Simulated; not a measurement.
input.yaml

```yaml
crystal:
  lattice:
    - [2.8657349766, 0.0, 0.0]
    - [0.0, 2.8657349766, 0.0]
    - [0.0, 0.0, 2.8657349766]
  atoms:
    - { symbol: Hf, position: [0.0, 0.0, 0.0] }
hamiltonian:
  xc: pbesol
  pseudopotentials:
    kind: paw
    paw:
      Hf: "pseudopotentials/Hf.paw"
basis:
  ecutwfc: 420
  fft_grid_basis: typed
kpoints:
  mp_grid: { grid: [18, 18, 18], shift: [0, 0, 0] }
magnetization:
  spin_polarized: false
scf:
  occupations: { method: fermi_dirac, width: 0.1 }
```

Output

```
Warning: the record states the generating functional pbe (its physics header spells it `PBE`), which answers neither for hamiltonian.xc's functional nor for the pbesol family's — results may be inconsistent (PPs are generated against a specific XC)
Engine: dft, aarch64-unknown-linux-gnu
Pseudopotentials: kind: paw
Pseudopotential: Hf, paw, valence charge 26, recommended cutoff 420 eV (normal) 
Functional definition: PBEsol
  exchange = pbesol_x
  correlation = pbesol_c
Crystal: 1 atoms, lattice volume = 23.535 Å³
Basis set: ecut = 420 eV, 461 PW (Γ)
Bands: 17, of which v1, the nominal top of the filled ones, is band 13 counted from 1 (12 counted from 0)
Symmetry: 48 space group operations
Space group: Pm-3m (ITA 221), of the structure as read, at distance tolerance 2.9e-5 Å
k-points: 220 of 5832
Non-local potential: Hf, projectors of the file, l = 0: 3, l = 1: 2, l = 2: 2, l = 3: 3
PAW form: soft (Blöchl's): semilocal exchange-correlation on the pseudo side does not see the compensation charge
PAW frozen core: Hf, regenerated for the run's functional, and the local potential with it (the file was generated under x = pbe(κ = 0.804, μ = 0.2195149727645171), c = pbe(β = 0.06672455060314922))
PAW one-centre angular grid: Hf, 590 points (default); XC on 64 Gauss nodes
Initial density: superposition of atomic densities (neutral atoms: chi_scale 0, normalization atom), corrected by the library's trained network
Initial wavefunctions: pseudopotential atomic-orbital guess
Functional: x = pbesol(κ = 0.804, μ = 0.12345679012345678), c = pbesol(β = 0.046)
SCF iter   1: F=—  HF=-15596.966761 eV  |F-HF|=—  |Δ(HF+E_count)|=         —  Δρ=4.11e-3  dr2=3.32e-3  ethr=1.77e-3  ⟨swp⟩=4.7  Hψ=15779  notcnv=0
SCF iter   2: F=—  HF=-15596.966762 eV  |F-HF|=—  |Δ(HF+E_count)|=   2.79e-7  Δρ=2.68e-3  dr2=1.72e-3  ethr=1.28e-5  ⟨swp⟩=1.2  Hψ=5555  notcnv=0
SCF iter   3: F=—  HF=-15596.966560 eV  |F-HF|=—  |Δ(HF+E_count)|=   2.02e-4  Δρ=2.79e-4  dr2=1.31e-5  ethr=6.61e-6  ⟨swp⟩=2.8  Hψ=5879  notcnv=0
SCF iter   4: F=—  HF=-15596.966518 eV  |F-HF|=—  |Δ(HF+E_count)|=   4.16e-5  Δρ=3.47e-4  dr2=2.16e-5  ethr=5.03e-8  ⟨swp⟩=3.3  Hψ=8232  notcnv=0
SCF iter   5: F=—  HF=-15596.966517 eV  |F-HF|=—  |Δ(HF+E_count)|=   1.26e-6  Δρ=7.70e-5  dr2=1.10e-6  ethr=5.03e-8  ⟨swp⟩=2.0  Hψ=6449  notcnv=0
SCF iter   6: F=—  HF=-15596.966517 eV  |F-HF|=—  |Δ(HF+E_count)|=   7.21e-8  Δρ=1.27e-5  dr2=2.83e-8  ethr=3.85e-10  ⟨swp⟩=2.1  Hψ=12442  notcnv=0
SCF iter   7: F=-15596.966517 eV  HF=-15596.966517 eV  |F-HF|=0.00e0  |Δ(HF+E_count)|=   1.34e-8  Δρ=9.92e-7  dr2=1.35e-10  ethr=1.09e-10  ⟨swp⟩=3.1  Hψ=9383  notcnv=0
SCF 1 converged in 7 iterations: F = -15596.966517 eV  dr2 = 1.35e-10
SCF converged after 7 iterations
Free energy (F): -15596.966517 eV
Harris-Foulkes:  -15596.966517 eV  (|F-HF|=0.00e0)
Internal energy: -15596.912374 eV  (E = F + TS)
E sigma→0 (E₀):  -15596.939445 eV
Entropy (-TS):   -0.054143 eV (-54.143 meV/atom)
Fermi energy:    18.188317 eV
--- Per-component energies (eV) ---
  E_band       = 1.402146
  E_kinetic    = 427.921178
  E_local      = -5386.628670  (includes V_loc(G=0)·N_el)
  E_nonlocal   = -1238.406306
  E_hartree    = 2524.088423
  E_xc         = -298.292595
  E_vxc        = -266.667147  (∫ρ·V_xc dr)
  E_paw        = -6808.062733  (= ΣΔE_a)
  E_vpaw       = 1417.006525  (= ΣTr[D̂ρ^β])
  E_aug_tail   = -0.000001  (compensation charges beyond the density's cutoff)
  E_ewald      = -4818.782761
  E_core_change = 1.251092  (= ΣΔE_core)
  E_smearing   = -0.054143  (= −TS)
  E_closure    = -0.000000  (closes the sum)
  Σ components = -15596.966517   (vs F -15596.966517, Δ=0.00e0)
```

Cost: the run behind this took 3.3 s of wall time on 2 threads (processor not recorded). The program was a development build.
